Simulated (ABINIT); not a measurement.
# HfGe (P-1) in ABINIT: single point with PBE

Aim: the single point of HfGe with PBE.

Program: ABINIT 10.8.3 (patched build). These are calculated values, not measurements. Logs are shortened: lines on timing, memory, paths and dates and some standing lists are left out, and cuts for length are marked. The log counts tension as positive stress, the text compression.

## Step 1: The cell of the first run

The typed cell holds 2 atoms: a = 3.582 Å, b = 3.456 Å, c = 3.466 Å, α = 90.46°, β = 89.67°, γ = 91.00°.

The cell was built by a generator and needn't be a form met in nature.

## Step 2: Single point, PBE (cell strained at random)

The input, run.abi:

```
# Pseudopotentials
pp_dirpath "./"
pseudos "Hf.GGA_PBE-dft.xml, Ge.GGA_PBE-dft.xml"

# Structure
acell 6.769522496 6.530775754 6.5505238633
rprim
     0.9999597927    -0.0085258621     0.0027789587
    -0.0088375436     0.9999529220    -0.0040064380
     0.0028718655    -0.0039943596     0.9999878987
ntypat 2
znucl 72 32
natom 2
typat 1 2
xred
     0.0000000000     0.0000000000     0.0000000000
     0.5000000000     0.5000000000     0.5000000000
chkprim 0
chksymtnons 0
tolsym 1.0e-6

# Plane-wave basis
ecut 14.0
pawecutdg 28.0
pawxcdev 0

# k points
kptopt 1
ngkpt 6 6 6
nshiftk 1
shiftk 0.0 0.0 0.0

# Exchange and correlation
ixc 11

# Bands and occupations
nband 24
occopt 3
tsmear 0.05 eV

# SCF cycle
nstep 100
tolvrs 1.0e-9

# Output
iomode 3
prtwf 0
prtden 0
prteig 0
prtebands 0
enunit 1
```

Potentials or basis: unnamed-code PAW PBE default generated set, frozen core.

The run is started by

```console
$ abinit run.abi > log 2>&1
```

run.abo:

```text
[... set-up lines left out ...]
 ETOT  1  -402.63996614271    -4.026E+02 6.586E+00 1.241E+01
 ETOT  2  -404.67552246289    -2.036E+00 2.819E-01 1.010E+01
 ETOT  3  -404.56682696938     1.087E-01 5.315E-02 1.496E+00
 ETOT  4  -404.57009112991    -3.264E-03 4.777E-02 9.867E-01
 ETOT  5  -404.56481592384     5.275E-03 3.843E-02 1.247E-02
 ETOT  6  -404.56496065155    -1.447E-04 2.503E-02 8.263E-04
 ETOT  7  -404.56496978644    -9.135E-06 7.788E-03 9.738E-04
 ETOT  8  -404.56495931542     1.047E-05 1.462E-02 1.657E-04
 ETOT  9  -404.56495808851     1.227E-06 4.784E-03 8.619E-07
 ETOT 10  -404.56495814394    -5.543E-08 4.983E-03 1.362E-07
 ETOT 11  -404.56495814494    -9.934E-10 1.818E-03 8.885E-08
 ETOT 12  -404.56495814401     9.211E-10 4.600E-03 4.206E-09
 ETOT 13  -404.56495814405    -3.268E-11 1.696E-03 2.297E-10

 At SCF step   13       nres2   =  2.30E-10 < tolvrs=  1.00E-09 =>converged.

 Cartesian components of stress tensor (hartree/bohr^3)
  sigma(1 1)=  3.12545831E-04  sigma(3 2)=  4.25826125E-05
  sigma(2 2)=  4.64960289E-04  sigma(3 1)= -1.83117650E-05
  sigma(3 3)=  4.42133176E-04  sigma(2 1)=  6.94586813E-05

--- !ResultsGS
iteration_state: {dtset: 1, }
comment   : Summary of ground state results
lattice_vectors:
- [  6.7692503,  -0.0577160,   0.0188122, ]
- [ -0.0577160,   6.5304683,  -0.0261651, ]
- [  0.0188122,  -0.0261651,   6.5504446, ]
lattice_lengths: [   6.76952,    6.53078,    6.55052, ]
lattice_angles: [ 90.460,  89.674,  90.995, ] # degrees, (23, 13, 12)
lattice_volume:   2.8954270E+02
convergence: {deltae: -3.268E-11, res2:  2.297E-10, residm:  1.696E-03, diffor: null, }
etotal    :  -4.04564958E+02
entropy   :   0.00000000E+00
fermie    :   2.32428470E-01
cartesian_stress_tensor: # hartree/bohr^3
- [  3.12545831E-04,   6.94586813E-05,  -1.83117650E-05, ]
- [  6.94586813E-05,   4.64960289E-04,   4.25826125E-05, ]
- [ -1.83117650E-05,   4.25826125E-05,   4.42133176E-04, ]
pressure_GPa:  -1.1961E+01
xred      :
- [  0.0000E+00,   0.0000E+00,   0.0000E+00, Hf]
- [  5.0000E-01,   5.0000E-01,   5.0000E-01, Ge]
cartesian_forces: # hartree/bohr
- [ -0.00000000E+00,  -0.00000000E+00,  -0.00000000E+00, ]
- [ -0.00000000E+00,  -0.00000000E+00,  -0.00000000E+00, ]
force_length_stats: {min:   0.00000000E+00, max:   0.00000000E+00, mean:   0.00000000E+00, }
...

 Integrated electronic density in atomic spheres:
 ------------------------------------------------
 Atom  Sphere_radius  Integrated_density
    1        2.63806         23.79474391
    2        2.63806         13.07170994

================================================================================

 ----iterations are completed or convergence reached----

 Mean square residual over all n,k,spin=   31.154E-07; max=  16.955E-04
 reduced coordinates (array xred) for    2 atoms
       0.000000000000      0.000000000000      0.000000000000
       0.500000000000      0.500000000000      0.500000000000
 rms dE/dt=  0.0000E+00; max dE/dt=  0.0000E+00; dE/dt below (all hartree)
    1       0.000000000000      0.000000000000      0.000000000000
    2       0.000000000000      0.000000000000      0.000000000000

 cartesian coordinates (angstrom) at end:
    1      0.00000000000000     0.00000000000000     0.00000000000000
    2      1.78077299867122     1.70569349880796     1.73122749879621

 cartesian forces (hartree/bohr) at end:
    1     -0.00000000000000    -0.00000000000000    -0.00000000000000
    2     -0.00000000000000    -0.00000000000000    -0.00000000000000
 frms,max,avg= 0.0000000E+00 0.0000000E+00   0.000E+00  0.000E+00  0.000E+00 h/b

 cartesian forces (eV/Angstrom) at end:
    1     -0.00000000000000    -0.00000000000000    -0.00000000000000
    2     -0.00000000000000    -0.00000000000000    -0.00000000000000
 frms,max,avg= 0.0000000E+00 0.0000000E+00   0.000E+00  0.000E+00  0.000E+00 e/A
 length scales=  6.769522496000  6.530775754000  6.550523863300 bohr
              =  3.582277031148  3.455937696190  3.466387945583 angstroms
 Fermi (or HOMO) energy (eV) =   6.32470   Average Vxc (eV)= -10.96201
 Eigenvalues (   eV  ) for nkpt= 112  k points:
 kpt#   1, nband= 24, wtk=  0.00463, kpt=  0.0000  0.0000  0.0000 (reduced coord)
 -56.20605  -24.79001  -24.73974  -24.73152  -17.95700  -17.94663  -17.93475  -17.92486
 -17.92337   -6.19384   -6.19234   -6.19017   -6.18548   -6.18247   -6.16899   -6.16622
  -4.48933    5.04818    5.10589    7.42670    8.02570    8.09096    9.26415    9.28553
 prteigrs : prtvol=0 or 1, do not print more k-points.

--- !EnergyTerms
iteration_state     : {dtset: 1, }
comment             : Components of total free energy in Hartree
kinetic             :  1.94536400412680E+01
hartree             :  1.27542155444471E+02
xc                  : -1.37246558555730E+01
Ewald energy        : -2.31090947952909E+02
psp_core            :  1.30445745801171E+01
local_psp           : -2.91683188930577E+02
PAW spherical_terms : -2.81058032778941E+01
internal            : -4.04564225951097E+02
'-kT*entropy'       : -7.46035467981512E-04
total_energy        : -4.04564971986565E+02
total_energy_eV     : -1.10087737143209E+04
...

--- !EnergyTermsDC
iteration_state     : {dtset: 1, }
comment             : '"Double-counting" decomposition of free energy'
band_energy         : -1.86305150194057E+01
Ewald energy        : -2.31090947952909E+02
psp_core            :  1.30445745801171E+01
xc_dc               : -1.29211899018335E+02
PAW spherical_terms : -3.86754246980479E+01
internal            : -4.04564212108580E+02
'-kT*entropy'       : -7.46035467981512E-04
total_energy_dc     : -4.04564958144048E+02
total_energy_dc_eV  : -1.10087733376468E+04
...

--- !EnergyTermsWithPAWCore
iteration_state     : {dtset: 1, }
comment             : 'Components of total free energy, including PAW core contributions'
Total energy        : -1.59251879217304E+04
Total energy DC     : -1.59251879078879E+04
Total energy (eV)   : -4.33346439578037E+05
Total energy DC (eV): -4.33346439201363E+05
...

 Cartesian components of stress tensor (hartree/bohr^3)
  sigma(1 1)=  3.12545831E-04  sigma(3 2)=  4.25826125E-05
  sigma(2 2)=  4.64960289E-04  sigma(3 1)= -1.83117650E-05
  sigma(3 3)=  4.42133176E-04  sigma(2 1)=  6.94586813E-05

-Cartesian components of stress tensor (GPa)         [Pressure= -1.1961E+01 GPa]
- sigma(1 1)=  9.19541582E+00  sigma(3 2)=  1.25282371E+00
- sigma(2 2)=  1.36796040E+01  sigma(3 1)= -5.38750728E-01
- sigma(3 3)=  1.30080071E+01  sigma(2 1)=  2.04354496E+00

== END DATASET(S) ==============================================================
================================================================================

 -outvars: echo values of variables after computation  --------
            acell      6.7695224960E+00  6.5307757540E+00  6.5505238633E+00 Bohr
           etotal     -4.0456495814E+02
            fcart     -0.0000000000E+00 -0.0000000000E+00 -0.0000000000E+00
                      -0.0000000000E+00 -0.0000000000E+00 -0.0000000000E+00
            rprim      9.9995979270E-01 -8.5258621000E-03  2.7789587000E-03
                      -8.8375436000E-03  9.9995292200E-01 -4.0064380000E-03
                       2.8718655000E-03 -3.9943596000E-03  9.9998789870E-01
           strten      3.1254583111E-04  4.6496028855E-04  4.4213317640E-04
                       4.2582612504E-05 -1.8311765049E-05  6.9458681320E-05
           xangst      0.0000000000E+00  0.0000000000E+00  0.0000000000E+00
                       1.7807729987E+00  1.7056934988E+00  1.7312274988E+00
             xred      0.0000000000E+00  0.0000000000E+00  0.0000000000E+00
                       5.0000000000E-01  5.0000000000E-01  5.0000000000E-01
 Calculation completed.
```

Wall time 92 s (1 thread of AMD EPYC 7R43 (Zen 3), shared host); peak memory 0.28 GiB.

Results:

```
Free energy                                           : -11008.7733 eV
Pressure                                              : -12.0 GPa
Band gap on the k mesh                                : none (metal or under the smearing width)
Valence electrons inside the program's atomic spheres : Hf 23.79; Ge 13.07
```

Stress tensor (GPa, compression positive):
```
 -9.20  -2.04   0.54
 -2.04 -13.68  -1.25
  0.54  -1.25 -13.01
```

Spin-orbit coupling is left out, which matters for the levels of Hf.
